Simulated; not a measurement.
Li2SbP:

```
Li Sb P
1.0
     2.01016    1.16056    6.57282
    -2.01016    1.16056    6.57282
     0.00000   -2.32113    6.57282
Li Sb P
2 1 1
Direct
  0.00542 0.00542 0.00542
  0.49410 0.49410 0.49410
  0.87627 0.87627 0.87627
  0.37422 0.37422 0.37422
```

The cell was built by a generator and needn't be a form met in nature.

* Program: an electronic-structure code
* Task: single point
* Functional: PBE
* Potentials or basis: all-electron LAPW, scalar-relativistic
* Cutoff: 210 eV (chosen from the basis error)
* Basis error allowed: 0.001 eV/atom
* k mesh: 8 × 8 × 8
* Occupations: fermi-dirac, width 0.05 eV
* Spin: no spin polarisation

On this cell: pressure 1.9 GPa; largest force 0.877 eV/Å; band gap on the k mesh none (metal or under the smearing width).

The same run follows on a disturbed copy (atoms moved at random, drawn with an rms of 0.05 Å):

```
CELL_PARAMETERS angstrom
2.01016 1.16056 6.57282
-2.01016 1.16056 6.57282
0.00000 -2.32113 6.57282
ATOMIC_POSITIONS crystal
Li 0.00143 0.99294 0.01811
Li 0.49513 0.50470 0.48841
Sb 0.88767 0.87611 0.86464
P 0.37441 0.37582 0.37801
```

Question: What does the disturbed cell give?

Answer: The energy (extrapolated to zero smearing) moves by +17.8 meV/atom; pressure 2.1 GPa; largest force 0.921 eV/Å; band gap on the k mesh none (metal or under the smearing width).

Forces on the atoms (eV/Å):
```
Li  -0.062  0.057  0.918
Li   0.188  0.075 -0.892
Sb  -0.173  0.006  0.176
P    0.048 -0.138 -0.202
```

Stress tensor (GPa, compression positive):
```
 2.59  0.38 -0.26
 0.38  1.55 -0.49
-0.26 -0.49  2.10
```

Cost: of two timed runs behind this (PBE single point; inputs of 4 atoms), the shorter took 26 s of wall time and the longer 1.8 min, on 2 threads of Arm Neoverse V2. Launch command: `dft run input.yaml --threads 2 --pin off --max-ram 6144MiB --backend cpu --events-out ev --progress --plain --runs-dir out`. The hosts were shared, and the program was a development build.
